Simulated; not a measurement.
YN (h-MgO type): G0W0 against its settings

YN, h-MgO type, relaxed with r2SCAN; one-shot G0W0 without spin-orbit coupling. Note: simulated data, non-magnetic, for a generated structure that need not be the stable one.

```
Y N
1.0
     4.01887    0.00000    0.00000
    -2.00944    3.48044    0.00000
     0.00000    0.00000    4.90427
Y N
2 2
Direct
  0.33333 0.66667 0.25000
  0.66667 0.33333 0.75000
  0.66667 0.33333 0.25000
  0.33333 0.66667 0.75000
```

Gaps are read over the mesh points alone. G0W0 values are finite-basis, finite-mesh values.
```tsv
start	potentials	frequency model	mesh	empty bands	screening cutoff (eV)	Kohn-Sham gap (eV)	G0W0 gap (eV)	rough cost
r2SCAN	PAW	contour deformation	6×6×4	258	140	1.11	1.54	7 core-minutes
r2SCAN	PAW	contour deformation	6×6×4	474	210	1.11	1.65	29 core-minutes
HSE06	PAW	contour deformation	6×6×4	258	140	1.69	1.85	14 core-minutes
LDA	PAW	contour deformation	6×6×4	258	140	0.62	1.42	8 core-minutes
PBE	PAW	contour deformation	6×6×4	258	140	0.72	1.37	7 core-minutes
r2SCAN	PAW	Godby-Needs pole	6×6×4	258	140	1.11	1.47	6 core-minutes
r2SCAN	PAW	contour deformation	6×6×4	111	80	1.11	1.35	110 core-seconds
r2SCAN	norm-conserving	contour deformation	6×6×4	258	140	1.11	1.54	16 core-minutes
```

The quasiparticle gap on this mesh is 1.65 eV (Γ to K), against 1.11 eV from r2SCAN: +0.54 eV. Renormalisation factors Z lie between 0.71 and 0.80.

Raising bands and cutoff together moves the gap by +0.19 eV (80 to 140 eV), then +0.11 eV (140 to 210 eV); the last step is still large, so the basis limit isn't reached. Starting from HSE06 (1.69 eV against r2SCAN's 1.11 eV) gives 1.85 eV, +0.31 eV from G0W0@r2SCAN at the same screening cutoff. Starting from LDA (0.62 eV against r2SCAN's 1.11 eV) gives 1.42 eV, -0.12 eV from G0W0@r2SCAN at the same screening cutoff. Starting from PBE (0.72 eV against r2SCAN's 1.11 eV) gives 1.37 eV, -0.17 eV from G0W0@r2SCAN at the same screening cutoff. The Godby-Needs plasmon pole differs from contour deformation by -0.07 eV. Norm-conserving potentials (wave cutoff 1252 eV against 500 eV) shift the quasiparticle gap by 0.00 eV and the r2SCAN gap by 0.00 eV. r2SCAN runs take a wave cutoff of 500 eV.

Hardware for the timed runs behind this: 2 threads of Arm Neoverse V2. The hosts were shared, and the program was a development build.
